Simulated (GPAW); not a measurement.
# CrN (P-6m2) in GPAW: notebook, part 2 of 2

GPAW 26.7.0. The steps go on from the part before.

### Step 4. Single point from a typed occupation, LDA+U, collinear spin, ferromagnetic start

Contents of run.py:

```python
import numpy as np
from ase.io import read
from ase.units import Ha
from gpaw import PW
from gpaw.dft import DFT
from gpaw.hubbard import aoom

atoms = read('CrN.xyz')
atoms.set_initial_magnetic_moments([3.0, 0.0])

def hold(setup, l, U, n_smm):
    """Build the Hubbard potential of this atom from a typed occupation matrix."""
    free = setup.hubbard_u.calculate

    def calculate(setup, D_sii):
        energy, dH_sii = free(setup, D_sii)
        m = 2 * l + 1
        first = np.cumsum([0] + [2 * x + 1 for x in setup.l_j])
        blocks = [slice(first[j], first[j] + m) for j, x in enumerate(setup.l_j) if x == l]
        for s, n_mm in enumerate(n_smm):
            _, V_ii = aoom(D_sii[s], l, setup.l_j, setup.n_j, setup.N0_q)
            for i1 in blocks:
                for i2 in blocks:
                    V_ii[i1, i2] *= U / Ha / 2 * (np.eye(m) - 2 * np.array(n_mm))
            dH_sii[s] = V_ii
        return energy, dH_sii

    setup.hubbard_u.calculate = calculate
    return free

# occupation matrices [spin][m][m'] in real spherical harmonics, m = -l ... l
start = {
    0: [[[0.6949, -0.1707, 0.0475, 0.382, -0.1863],
         [-0.1707, 0.5849, -0.2302, -0.0409, -0.3988],
         [0.0475, -0.2302, 0.7864, -0.2639, -0.2076],
         [0.382, -0.0409, -0.2639, 0.319, -0.0013],
         [-0.1863, -0.3988, -0.2076, -0.0013, 0.6148]],
        [[0.0, 0.0, 0.0, 0.0, 0.0],
         [0.0, 0.0, 0.0, 0.0, 0.0],
         [0.0, 0.0, 0.0, 0.0, 0.0],
         [0.0, 0.0, 0.0, 0.0, 0.0],
         [0.0, 0.0, 0.0, 0.0, 0.0]]],
}

dft = DFT(atoms,
          mode=PW(600),
          xc='LDA',
          kpts={'size': (7, 7, 7), 'gamma': True},
          occupations={'name': 'methfessel-paxton', 'order': 0, 'width': 0.05},
          setups={0: ':d,5.0'},
          nbands=16,
          convergence={'density': 0.0001, 'energy': 1e-05},
          maxiter=120,
          symmetry={'point_group': False},
          converge=False,
          txt='gpaw.txt')
free = {a: hold(dft.setups[a], l, 5, start[a]) for a, l in {0: 2}.items()}
dft.converge(steps=8)
for a, calculate in free.items():
    dft.setups[a].hubbard_u.calculate = calculate
dft.converge()
print(f'Energy: {dft.calculate_energy():.6f} eV')
print('Forces (eV/A):')
print(dft.calculate_forces().round(4))
print('Stress (eV/A^3):', dft.calculate_stress().round(6))
print('Moments:', dft.magmoms()[1][:, 2].round(3))
dft.write_converged()
dft.write_gpw_file('gs.gpw')
for a, l in {0: 2}.items():
    setup = dft.setups[a]
    for s, D_ii in enumerate(dft.density.D_asii[a]):
        n_mm = aoom(D_ii, l, setup.l_j, setup.n_j, setup.N0_q)[0]
        print(f'atom {a} spin {s} trace {n_mm.trace():.4f} eigenvalues', *np.linalg.eigvalsh(n_mm).round(3))
        np.savetxt(f'occupation-{a}-{s}.dat', n_mm, fmt='%8.4f')
```

Contents of CrN.xyz:

```xyz
2
Lattice="2.8962474667 0.0000000000 0.0000000000 -1.4481237334 2.5082238818 0.0000000000 0.0000000000 0.0000000000 2.8265940400" Properties=species:S:1:pos:R:3 pbc="T T T"
Cr     0.0000000000      0.0000000000      0.0000000000
N      1.4481237335      0.8360746272      1.4132970200
```

Potentials or basis: the program's PAW data sets (release 1.2.1) made for this functional, pw.

On the command line:

```bash
$ OMP_NUM_THREADS=1 python run.py
```

gpaw.txt:

```text
Diagonalizing LCAO Hamiltonian
Converting LCAO to pw mode

           N

       Cr

Atoms  # Å, Bohr magnetons
|   | symbol |        x |        y |        z |    initial magnetic moments |
|---|--------|----------|----------|----------|-----------------------------|
| 0 |     Cr | 0.000000 | 0.000000 | 0.000000 | ( 0.0000,  0.0000,  3.0000) |
| 1 |      N | 1.448124 | 0.836075 | 1.413297 | ( 0.0000,  0.0000,  0.0000) |

Unit cell  # Å
| periodic |         x |        y |        z |  lengths |     angles |
|----------|-----------|----------|----------|----------|------------|
|      yes |  2.896247 | 0.000000 | 0.000000 | 2.896247 |  90.000000 |
|      yes | -1.448124 | 2.508224 | 0.000000 | 2.896247 |  90.000000 |
|      yes |  0.000000 | 0.000000 | 2.826594 | 2.826594 | 120.000000 |

Number of symmetries: 1
Symmetry operations  # r_c * U_cc + t_c -> r_c
|   | kind |            matrix            |
|---|------|------------------------------|
| 0 |  E   |  1, 0, 0,  0, 1, 0,  0, 0, 1 |

BZ-sampling:
  Number of BZ points: 343
  Number of IBZ points: 172

  Monkhorst-Pack size: [7, 7, 7]
  Monkhorst-Pack shift: [0, 0, 0]

K-points  # in reciprocal-cell coordinates
|     |                                coordinates |     weight |
|-----|--------------------------------------------|------------|
|   0 | (  0.00000000,   0.00000000,   0.00000000) | 0.00291545 |
|   1 | (  0.00000000,   0.00000000,   0.14285714) | 0.00583090 |
|   2 | (  0.00000000,   0.00000000,   0.28571429) | 0.00583090 |
|   3 | (  0.00000000,   0.00000000,   0.42857143) | 0.00583090 |
|   4 | (  0.00000000,   0.14285714,  -0.42857143) | 0.00583090 |
|   5 | (  0.00000000,   0.14285714,  -0.28571429) | 0.00583090 |
|   6 | (  0.00000000,   0.14285714,  -0.14285714) | 0.00583090 |
|   7 | (  0.00000000,   0.14285714,   0.00000000) | 0.00583090 |
|   8 | (  0.00000000,   0.14285714,   0.14285714) | 0.00583090 |
|   9 | (  0.00000000,   0.14285714,   0.28571429) | 0.00583090 |
| ... |                                            |            |
| 171 | (  0.42857143,   0.42857143,   0.42857143) | 0.00583090 |

Plane wave coefficients: 692
Cutoff: 600.0 eV

Spin-components: 2 (collinear spins)
Bands:           16
Projectors:      11
Spin-degeneracy: 1
Datatype:        complex128

Parallelization:
[... 126 lines left out ...]
|iter:   6| | -129.633817 | +0.57 | -0.06 |  -0.5698|
|iter:   7| | -130.664400 | +0.12 | -0.28 |  +0.8987|
|iter:   8| | -131.843322 | -1.53 | -0.76 |  +0.8608|
|iter:   9| | -133.905864 | -1.66 | -0.82 |  +0.7680|
|iter:  10| | -138.318231 | -1.11 | -0.84 |  +0.5054|
|iter:  11| | -137.330989 | -0.85 | -0.58 |  +0.1763|
|iter:  12| | -137.595298 | -1.21 | -1.26 |  +0.3946|
|iter:  13| | -137.788176 | -2.34 | -1.31 |  +0.3248|
|iter:  14| | -137.798430 | -2.28 | -1.50 |  +0.2410|
|iter:  15| | -137.818491 | -2.73 | -1.64 |  +0.2618|
|iter:  16| | -137.820836 | -3.79 | -1.68 |  +0.2174|
|iter:  17| | -137.824701 | -3.67 | -1.92 |  +0.1318|
|iter:  18| | -137.825826 | -3.66 | -2.15 |  +0.0688|
|iter:  19| | -137.826086 | -4.54 | -2.31 |  +0.0167|
|iter:  20| | -137.826094 | -5.13 | -2.88 |  +0.0180|
|iter:  21| | -137.826114c| -5.86 | -2.91 |  +0.0072|
|iter:  22| | -137.826123c| -6.67 | -3.23 |  +0.0011|
|iter:  23| | -137.826127c| -7.08 | -3.62 |  +0.0002|
|iter:  24| | -137.826126c| -7.98c| -4.51c|  +0.0002|
SCF steps: 24
Energy contributions relative to reference atoms: (reference = -29997.557805)

Energy contributions:
  Kinetic:        -269.095713
  Coulomb:          -3.757399
  Zero:            171.210981
  External:          0.000000
  Xc:              -36.182787
  Entropy:          -0.002418
  Spinorbit:         0.000000
  ----------------------------
  Free energy:    -137.827335
  Extrapolated:   -137.826126

Forces  # eV/Ang
|        x |        y |        z |
|----------|----------|----------|
| -0.00000 |  0.00001 |  0.00000 |  # Cr   0
|  0.00000 | -0.00003 | -0.00000 |  # N    1

Stress tensor  # eV/Ang^3
|        x |         y |         z |
|----------|-----------|-----------|
| 0.279452 |  0.000002 |  0.000004 |
| 0.000002 |  0.279457 | -0.000007 |
| 0.000004 | -0.000007 |  0.360612 |

Total magnetic moment: (0.000000, 0.000000, 0.000239)

Local magnetic moments
|        x |        y |        z |
|----------|----------|----------|
| 0.000000 | 0.000000 | 0.000297 |  # Cr   0
| 0.000000 | 0.000000 | 0.000026 |  # N    1

Fermi level: 5.277
Eigenvalues  # (at kpt = [0.000, 0.000, 0.000])
| band index |      eig [eV] | occ [0-1] |      eig [eV] | occ [0-1] |
|------------|---------------|-----------|---------------|-----------|
|          0 |       -74.733 |     1.000 |       -74.732 |     1.000 |
|          1 |        -8.677 |     1.000 |        -8.677 |     1.000 |
|          2 |         2.089 |     1.000 |         2.089 |     1.000 |
|          3 |         3.611 |     1.000 |         3.611 |     1.000 |
|          4 |         3.611 |     1.000 |         3.611 |     1.000 |
|          5 |         6.657 |     0.000 |         6.657 |     0.000 |
|          6 |         6.657 |     0.000 |         6.657 |     0.000 |
|          7 |         8.408 |     0.000 |         8.408 |     0.000 |
|          8 |        13.370 |     0.000 |        13.370 |     0.000 |
|          9 |        16.821 |     0.000 |        16.821 |     0.000 |
|         10 |        24.083 |     0.000 |        24.083 |     0.000 |
|         11 |        24.083 |     0.000 |        24.083 |     0.000 |
|         12 |        27.354 |     0.000 |        27.354 |     0.000 |
|        ... |               |           |               |           |
|         15 |        31.366 |     0.000 |        31.366 |     0.000 |

No gap
No difference between direct/indirect transitions
Writing to gs.gpw (mode='')

  __  _  _
 | _ |_)|_||  |
 |__||  | ||/\| - 26.7.0

Input parameters:
  mode=PW(ecut=600.0),
  convergence={'density': 0.0001, 'energy': 1e-05},
  kpts=MonkhorstPack(size=(7, 7, 7), gamma=True),
  maxiter=120,
  nbands=16,
  occupations=Occupations(name='methfessel-paxton', order=0, width=0.05),
  setups={0: ':d,5.0'},
  symmetry=Symmetry(point_group=False),
  xc=XC(name='LDA')
# Writing to gs.gpw (mode='')
```

stdout:

```text
Energy: -137.826126 eV
Forces (eV/A):
[[-0.  0.  0.]
 [ 0. -0. -0.]]
Stress (eV/A^3): [ 2.79452e-01  2.79457e-01  3.60612e-01 -7.00000e-06  4.00000e-06
  2.00000e-06]
Moments: [0. 0.]
atom 0 spin 0 trace 0.0447 eigenvalues 0.005 0.006 0.006 0.014 0.014
atom 0 spin 1 trace 0.0447 eigenvalues 0.005 0.006 0.006 0.014 0.014
```

occupation-0-0.dat:

```text
  0.0058  -0.0000   0.0000   0.0000  -0.0000
 -0.0000   0.0141  -0.0000  -0.0000  -0.0000
  0.0000  -0.0000   0.0051  -0.0000  -0.0000
  0.0000  -0.0000  -0.0000   0.0141  -0.0000
 -0.0000  -0.0000  -0.0000  -0.0000   0.0058
```

Run time: 7.3 min. Hardware: 1 thread of Intel Xeon at 2.50GHz (Skylake/Cascade Lake), shared host; peak memory 0.22 GiB.

Results:

| Item | Value |
| --- | --- |
| Free energy | -137.8273 eV |
| Pressure | -49.1 GPa |
| Band gap on the k mesh | none (metal or under the smearing width) |
| Net moment | 0.00 μB per cell |

Stress tensor (GPa, compression positive):
```
-44.77   0.00   0.00
  0.00 -44.77   0.00
  0.00   0.00 -57.78
```

Eigenvalues of the final occupation matrices:
```tsv
site	spin	trace	eigenvalues
atom 1 	1	0.04	0.01 0.01 0.01 0.01 0.01
atom 1 	2	0.04	0.01 0.01 0.01 0.01 0.01
```

Caveat: the cutoff is short for stress and forces, so pressures can be off by a GPa or more; the occupation matrix was held by a function in the script for the first cycles and then freed; the end state hangs on it; the starting moments collapsed, and a magnetic state may lie lower; the pressure on the cell as given is tens of GPa.

### Step 5. Single point from a typed occupation, r2SCAN+U, collinear spin, ferromagnetic start

run.py: that of step 4 with these lines changed.

```diff
@@ -7,3 +7,3 @@
 
-atoms = read('CrN.xyz')
+atoms = read('POSCAR')
 atoms.set_initial_magnetic_moments([3.0, 0.0])
@@ -34,7 +34,7 @@
 start = {
-    0: [[[0.6949, -0.1707, 0.0475, 0.382, -0.1863],
-         [-0.1707, 0.5849, -0.2302, -0.0409, -0.3988],
-         [0.0475, -0.2302, 0.7864, -0.2639, -0.2076],
-         [0.382, -0.0409, -0.2639, 0.319, -0.0013],
-         [-0.1863, -0.3988, -0.2076, -0.0013, 0.6148]],
+    0: [[[1.0, 0.0, 0.0, 0.0, 0.0],
+         [0.0, 1.0, 0.0, 0.0, 0.0],
+         [0.0, 0.0, 0.0, 0.0, 0.0],
+         [0.0, 0.0, 0.0, 1.0, 0.0],
+         [0.0, 0.0, 0.0, 0.0, 0.0]],
         [[0.0, 0.0, 0.0, 0.0, 0.0],
@@ -48,6 +48,6 @@
           mode=PW(600),
-          xc='LDA',
+          xc='MGGA_X_R2SCAN+MGGA_C_R2SCAN',
           kpts={'size': (7, 7, 7), 'gamma': True},
           occupations={'name': 'methfessel-paxton', 'order': 0, 'width': 0.05},
-          setups={0: ':d,5.0'},
+          setups={0: ':d,3.0'},
           nbands=16,
@@ -58,3 +58,3 @@
           txt='gpaw.txt')
-free = {a: hold(dft.setups[a], l, 5, start[a]) for a, l in {0: 2}.items()}
+free = {a: hold(dft.setups[a], l, 3, start[a]) for a, l in {0: 2}.items()}
 dft.converge(steps=8)
```

Contents of POSCAR:

```
CrN
1.0
    2.8962474667      0.0000000000      0.0000000000
   -1.4481237334      2.5082238818      0.0000000000
    0.0000000000      0.0000000000      2.8265940400
Cr N
1 1
Direct
    0.0000000000      0.0000000000      0.0000000000
    0.6666666667      0.3333333333      0.5000000000
```

Potentials or basis: GPAW PAW data sets (gpaw-data 1.2.1), pw.

On the command line:

```bash
$ OMP_NUM_THREADS=1 python run.py
```

gpaw.txt:

```text
Diagonalizing LCAO Hamiltonian
Converting LCAO to pw mode

           N

       Cr

Atoms  # Å, Bohr magnetons
|   | symbol |        x |        y |        z |    initial magnetic moments |
|---|--------|----------|----------|----------|-----------------------------|
| 0 |     Cr | 0.000000 | 0.000000 | 0.000000 | ( 0.0000,  0.0000,  3.0000) |
| 1 |      N | 1.448124 | 0.836075 | 1.413297 | ( 0.0000,  0.0000,  0.0000) |

Unit cell  # Å
| periodic |         x |        y |        z |  lengths |     angles |
|----------|-----------|----------|----------|----------|------------|
|      yes |  2.896247 | 0.000000 | 0.000000 | 2.896247 |  90.000000 |
|      yes | -1.448124 | 2.508224 | 0.000000 | 2.896247 |  90.000000 |
|      yes |  0.000000 | 0.000000 | 2.826594 | 2.826594 | 120.000000 |

Number of symmetries: 1
Symmetry operations  # r_c * U_cc + t_c -> r_c
|   | kind |            matrix            |
|---|------|------------------------------|
| 0 |  E   |  1, 0, 0,  0, 1, 0,  0, 0, 1 |

BZ-sampling:
  Number of BZ points: 343
  Number of IBZ points: 172

  Monkhorst-Pack size: [7, 7, 7]
  Monkhorst-Pack shift: [0, 0, 0]

K-points  # in reciprocal-cell coordinates
|     |                                coordinates |     weight |
|-----|--------------------------------------------|------------|
|   0 | (  0.00000000,   0.00000000,   0.00000000) | 0.00291545 |
|   1 | (  0.00000000,   0.00000000,   0.14285714) | 0.00583090 |
|   2 | (  0.00000000,   0.00000000,   0.28571429) | 0.00583090 |
|   3 | (  0.00000000,   0.00000000,   0.42857143) | 0.00583090 |
|   4 | (  0.00000000,   0.14285714,  -0.42857143) | 0.00583090 |
|   5 | (  0.00000000,   0.14285714,  -0.28571429) | 0.00583090 |
|   6 | (  0.00000000,   0.14285714,  -0.14285714) | 0.00583090 |
|   7 | (  0.00000000,   0.14285714,   0.00000000) | 0.00583090 |
|   8 | (  0.00000000,   0.14285714,   0.14285714) | 0.00583090 |
|   9 | (  0.00000000,   0.14285714,   0.28571429) | 0.00583090 |
| ... |                                            |            |
| 171 | (  0.42857143,   0.42857143,   0.42857143) | 0.00583090 |

Plane wave coefficients: 692
Cutoff: 600.0 eV

Spin-components: 2 (collinear spins)
Bands:           16
Projectors:      11
Spin-degeneracy: 1
Datatype:        complex128

Parallelization:
  kpt:    1
  domain: 1
  band:   1
[... 125 lines left out ...]
|iter:   8| |  -21.966718 | -3.01 | -1.11 |  +2.9460|
|iter:   9| |  -22.104215 | -1.75 | -1.10 |  +3.0929|
|iter:  10| |  -22.183460 | -2.61 | -1.49 |  +3.1131|
|iter:  11| |  -22.276413 | -2.88 | -1.41 |  +3.0928|
|iter:  12| |  -22.506051 | -2.36 | -1.55 |  +2.9085|
|iter:  13| |  -22.758140 | -1.87 | -1.65 |  +2.9418|
|iter:  14| |  -22.720923 | -2.59 | -1.04 |  +3.0187|
|iter:  15| |  -22.717829 | -3.11 | -1.33 |  +3.0186|
|iter:  16| |  -22.766091 | -2.52 | -1.52 |  +3.0119|
|iter:  17| |  -22.772724 | -3.22 | -1.76 |  +2.9965|
|iter:  18| |  -22.772119 | -3.78 | -1.92 |  +2.9984|
|iter:  19| |  -22.774705 | -3.46 | -2.38 |  +3.0003|
|iter:  20| |  -22.774877 | -4.77 | -3.07 |  +2.9995|
|iter:  21| |  -22.774887 | -5.87 | -3.39 |  +2.9993|
|iter:  22| |  -22.774904c| -5.93 | -3.55 |  +3.0000|
|iter:  23| |  -22.774906c| -6.78 | -3.89 |  +3.0000|
|iter:  24| |  -22.774907c| -7.10 | -4.27c|  +3.0000|
|iter:  25| |  -22.774908c| -8.05c| -4.55c|  +3.0000|
SCF steps: 25
Energy contributions relative to reference atoms: (reference = -30064.098954)

Energy contributions:
  Kinetic:           4.032276
  Coulomb:          -6.358392
  Zero:              0.062483
  External:          0.000000
  Xc:              -20.511274
  Entropy:          -0.000000
  Spinorbit:         0.000000
  ----------------------------
  Free energy:     -22.774908
  Extrapolated:    -22.774908

Forces  # eV/Ang
|        x |        y |        z |
|----------|----------|----------|
|  0.00015 | -0.00040 |  0.00000 |  # Cr   0
| -0.00018 | -0.00000 | -0.00000 |  # N    1

Stress tensor  # eV/Ang^3
|         x |        y |         z |
|-----------|----------|-----------|
|  0.037604 | 0.000028 | -0.000000 |
|  0.000028 | 0.037639 |  0.000000 |
| -0.000000 | 0.000000 |  0.175065 |

Total magnetic moment: (0.000000, 0.000000, 2.999988)

Local magnetic moments
|        x |        y |         z |
|----------|----------|-----------|
| 0.000000 | 0.000000 |  3.273824 |  # Cr   0
| 0.000000 | 0.000000 | -0.256525 |  # N    1

Fermi level: 8.915
Eigenvalues  # (at kpt = [0.000, 0.000, 0.000])
| band index |      eig [eV] | occ [0-1] |      eig [eV] | occ [0-1] |
|------------|---------------|-----------|---------------|-----------|
|          0 |        -7.452 |     1.000 |        -8.158 |     1.000 |
|          1 |         3.240 |     1.000 |         6.999 |     1.000 |
|          2 |         4.271 |     1.000 |         6.999 |     1.000 |
|          3 |         4.284 |     1.000 |         7.174 |     1.000 |
|          4 |         8.022 |     1.000 |        10.544 |     0.000 |
|          5 |         8.779 |     1.000 |        13.875 |     0.000 |
|          6 |         8.779 |     1.000 |        13.875 |     0.000 |
|          7 |        10.762 |     0.000 |        14.749 |     0.000 |
|          8 |        10.767 |     0.000 |        14.826 |     0.000 |
|          9 |        13.321 |     0.000 |        14.826 |     0.000 |
|         10 |        17.989 |     0.000 |        20.470 |     0.000 |
|         11 |        18.293 |     0.000 |        20.967 |     0.000 |
|         12 |        18.297 |     0.000 |        20.969 |     0.000 |
|        ... |               |           |               |           |
|         15 |        25.951 |     0.000 |        27.100 |     0.000 |

No gap
No difference between direct/indirect transitions
Writing to gs.gpw (mode='')

  __  _  _
 | _ |_)|_||  |
 |__||  | ||/\| - 26.7.0

Input parameters:
  mode=PW(ecut=600.0),
  convergence={'density': 0.0001, 'energy': 1e-05},
  kpts=MonkhorstPack(size=(7, 7, 7), gamma=True),
  maxiter=120,
  nbands=16,
  occupations=Occupations(name='methfessel-paxton', order=0, width=0.05),
  setups={0: ':d,3.0'},
  symmetry=Symmetry(point_group=False),
  xc=XC(name='MGGA_X_R2SCAN+MGGA_C_R2SCAN')
# Writing to gs.gpw (mode='')
```

stdout:

```text
Energy: -22.774908 eV
Forces (eV/A):
[[ 0.0002 -0.0004  0.    ]
 [-0.0002 -0.     -0.    ]]
Stress (eV/A^3): [ 3.76040e-02  3.76390e-02  1.75065e-01  0.00000e+00 -0.00000e+00
  2.80000e-05]
Moments: [ 3.274 -0.257]
atom 0 spin 0 trace 4.3834 eigenvalues 0.564 0.564 1.063 1.064 1.129
atom 0 spin 1 trace 0.3254 eigenvalues 0.028 0.042 0.042 0.107 0.107
```

Run time: 24 min. Hardware: 1 thread of Intel Xeon at 2.50GHz (Skylake/Cascade Lake), shared host; peak memory 0.32 GiB.

Results:

* Free energy: -22.7749 eV
* Pressure: -13.4 GPa
* Band gap on the k mesh: none (metal or under the smearing width)
* Net moment: 3.00 μB per cell
* Site moments: Cr +3.27; N -0.26 μB

Stress tensor (GPa, compression positive):
```
 -6.02   0.00   0.00
  0.00  -6.03   0.00
  0.00   0.00 -28.05
```

Levels at points of the mesh, in eV from the Fermi level:
Spin up:
| k point | band 3 | band 4 | band 5 | band 6 | band 7 | band 8 | band 9 | band 10 | band 11 | band 12 |
| --- | --- | --- | --- | --- | --- | --- | --- | --- | --- | --- |
| (0.00, 0.00, 0.00) | -4.64 | -4.63 | -0.89 | -0.14 | -0.14 | 1.85 | 1.85 | 4.41 | 9.07 | 9.38 |
Spin down:
```
           k point  band 2  band 3  band 4  band 5  band 6  band 7
(0.00, 0.00, 0.00)   -1.92   -1.92   -1.74    1.63    4.96    4.96
```

Eigenvalues of the final occupation matrices:
```
   site  spin  trace               eigenvalues
atom 1      1   4.38  0.56 0.56 1.06 1.06 1.13
atom 1      2   0.33  0.03 0.04 0.04 0.11 0.11
```

Caveat: the cutoff is short for stress and forces, so pressures can be off by a GPa or more; the occupation matrix was held by a function in the script for the first cycles and then freed; the end state hangs on it; the PAW data sets were made with another functional, which shifts forces and pressure a little; a cell with one magnetic atom can't hold antiferromagnetic order, which such compounds often take.
